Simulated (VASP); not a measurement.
## VASP 6.6.1 run: Mg$_{2}$Sn

INCAR

```
EDIFF = 1E-7
NELM = 120
ISIF = 2
PREC = Accurate
NSW = 0
LCHARG = .FALSE.
GGA = PE
LREAL = .FALSE.
IVDW = 11
ISMEAR = -1
SIGMA = 0.02
ENCUT = 700
NBANDS = 16
LASPH = .TRUE.
IBRION = -1
LWAVE = .FALSE.
```

KPOINTS

```
KPOINTS created by Atomic Simulation Environment
0
Gamma
6 6 6
0 0 0
```

POSCAR

```
Sn Mg
 1.0000000000000000
    -0.0649667324000000    3.3825672553000001    3.3825672553000001
     3.3825672553000001   -0.0649667324000000    3.3825672553000001
     3.3825672553000001    3.3825672553000001   -0.0649667324000000
 Sn  Mg
   1   2
Cartesian
 -0.0000000000000000 -0.0000000000000000 -0.0000000000000000
  1.6846478095336976  1.6846478095336976  1.6846478095336979
  5.0155199686663021  5.0155199686663021  5.0155199686663030
```

The recommended PBE PAW datasets give the neutral cell 18 valence electrons.

Command

```
mpirun -np 1 vasp_std
```

Problem. Predict the outcome of this run.

Solution. It converged. Results: gap between bands v and c on the k mesh -0.35 eV (bands overlap: a metal); least direct gap on the k mesh 1.10 eV; pressure -1.6 GPa. Band v is the last that the valence electrons fill when counted band by band, and c is the next.

OSZICAR

```
N       E                     dE             d eps       ncg     rms          rms(c)
DAV:   1     0.103571997731E+03    0.10357E+03   -0.97253E+03  1024   0.142E+03
DAV:   2     0.966169931779E+00   -0.10261E+03   -0.99910E+02  1064   0.344E+02
DAV:   3    -0.747799164090E+01   -0.84442E+01   -0.83750E+01  1368   0.808E+01
DAV:   4    -0.769320831604E+01   -0.21522E+00   -0.21517E+00  1232   0.137E+01
DAV:   5    -0.770283494171E+01   -0.96266E-02   -0.96265E-02  1528   0.261E+00    0.319E+00
DAV:   6    -0.745715292740E+01    0.24568E+00   -0.22410E-01  1304   0.190E+00    0.175E+00
DAV:   7    -0.739644652866E+01    0.60706E-01   -0.18840E-01  1288   0.256E+00    0.484E-01
DAV:   8    -0.739815920053E+01   -0.17127E-02   -0.16682E-02  1312   0.147E+00    0.192E-01
DAV:   9    -0.739836349860E+01   -0.20430E-03   -0.11305E-03  1312   0.419E-01    0.502E-02
DAV:  10    -0.739839869228E+01   -0.35194E-04   -0.10153E-04  1168   0.651E-02    0.143E-02
DAV:  11    -0.739841158233E+01   -0.12890E-04   -0.26961E-05  1152   0.386E-02    0.359E-03
DAV:  12    -0.739841390124E+01   -0.23189E-05   -0.54194E-06  1216   0.220E-02    0.252E-03
DAV:  13    -0.739841339474E+01    0.50649E-06   -0.11173E-06  1240   0.117E-02    0.732E-04
DAV:  14    -0.739841341290E+01   -0.18154E-07   -0.35183E-08   864   0.157E-03
   1 F= -.80366820E+01 E0= -.80366208E+01  d E =-.122449E-03
```

Standard output (part)

```
POSCAR found type information on POSCAR SnMg
 POSCAR found :  2 types and       3 ions
 LDA part: xc-table for (Slater+PW92), standard interpolation
 POSCAR, INCAR and KPOINTS ok, starting setup
 WAVECAR not read
 entering main loop
```

On sound settings PBE gives a gap of -0.35 eV on its mesh and a pressure of -0.4 GPa for the intended cell.

Cost: the VASP run behind this (3 atoms in its input) took 54 s on one MPI rank of Intel Xeon Platinum 8488C. The host was shared, so the time is rough.
